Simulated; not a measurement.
MgF₂, CaF₂, BaF₂: one prototype (1T monolayer), with Mg, Ca, Ba on the same site. Each was relaxed with r2SCAN in a PAW code, and the gaps are read on those cells (d direct, i indirect). Simulated, non-magnetic, generated structures, which need not be known phases.

| compound | a (Å) | gap, r2SCAN (eV) | gap, HSE06 (eV) | gap, PBE0 (eV) |
| --- | --- | --- | --- | --- |
| MgF₂ | 3.062 | 8.70 i (K–Γ (0.50) → Γ) | 9.84 i (K–Γ (0.50) → Γ) | 10.60 i (K–Γ (0.50) → Γ) |
| CaF₂ | 3.580 | 8.08 i ((0.177, 0.188, 0) → Γ) | 9.09 i ((0.177, 0.188, 0) → Γ) | 9.83 i ((0.177, 0.188, 0) → Γ) |
| BaF₂ | 4.205 | 7.09 i (K–Γ (0.44) → Γ) | 7.97 i (M → Γ) | 8.69 i (M → Γ) |

From MgF₂ to CaF₂, a changes by +0.518 Å and the HSE06 gap by -0.75 eV. From CaF₂ to BaF₂, a changes by +0.625 Å and the HSE06 gap by -1.12 eV.

The runs are scalar-relativistic, without spin-orbit coupling.

Where an edge lies off the special points, it is a point of the mesh or the k point where a search put PBE's edge or least direct gap, reused for the other functionals, whose own edges may lie a little apart.

Coordinates of k points refer to the reciprocal vectors of the primitive cell of the runs.

The meshes of the hybrids are coarse, so their gaps aren't converged to the digits shown.

Time and hardware: 18 timed runs behind this (inputs of 3 atoms) needed 4 s to 1.7 min of wall time each (median 40 s), on 2 to 4 threads of AMD EPYC 7R13 (Zen 3), where recorded, plus one NVIDIA H100 GPU for 8 of the runs. Some hosts were shared, so the times are rough. The program was a development build.
